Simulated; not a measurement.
SnTe, h-MgO type, relaxed with r2SCAN in a PAW code. Space group P6_3/mmc (No. 194), hexagonal; conventional cell a = 5.388 Å, c = 6.424 Å, 40.37 Å³ an atom. Sn has 5 Te at 3.11–3.21 Å; Te has 5 Sn at 3.11–3.21 Å.

The axes x, y and z are those of this cell:
```
Sn Te
1.0
     5.38790    0.00000    0.00000
    -2.69395    4.66606    0.00000
     0.00000    0.00000    6.42393
Sn Te
2 2
Direct
  0.33333 0.66667 0.25000
  0.66667 0.33333 0.75000
  0.66667 0.33333 0.25000
  0.33333 0.66667 0.75000
```

Unstrained: The PBE gap is direct at H: 0.446 eV. With r2SCAN the valence top lies at H and the conduction bottom at Γ–M (0.33 of the way from Γ), 0.512 eV higher; the smallest vertical gap, at H, is 0.532 eV. Meshes: PBE 6×6×4, r2SCAN 6×6×4. Strains are changes of length per length. After each strain the atoms were relaxed again with r2SCAN within the symmetry that the strain leaves, so tilts or polar shifts that break it weren't tested; points keep the names that they have in the unstrained zone. Values at 0 K without nuclear motion; spin polarisation is off, and the phase may be a hypothetical one.

Task: Estimate what biaxial -1.13 % in x and y, z held does to the gap.

Result: PBE: the gap goes from 0.446 to 0.343 eV (-0.103 eV).

Spin-orbit coupling is left out, which matters wherever the heavy atoms make up the band edges.

Timing: 6 timed runs behind this (inputs of 4 atoms) needed 8.2 s to 2.8 min of wall time each (median 22 s), on 2 to 4 threads (processor not recorded). Of these: PBE single point, 8.2 s on 4 threads; r2SCAN single point, 11 s on 2 threads; PBE band structure, 12 s on 2 threads; PBE relaxation, 32 s on 2 threads; r2SCAN relaxation, 33 s on 2 threads. This isn't a like-for-like benchmark. The program was a development build.
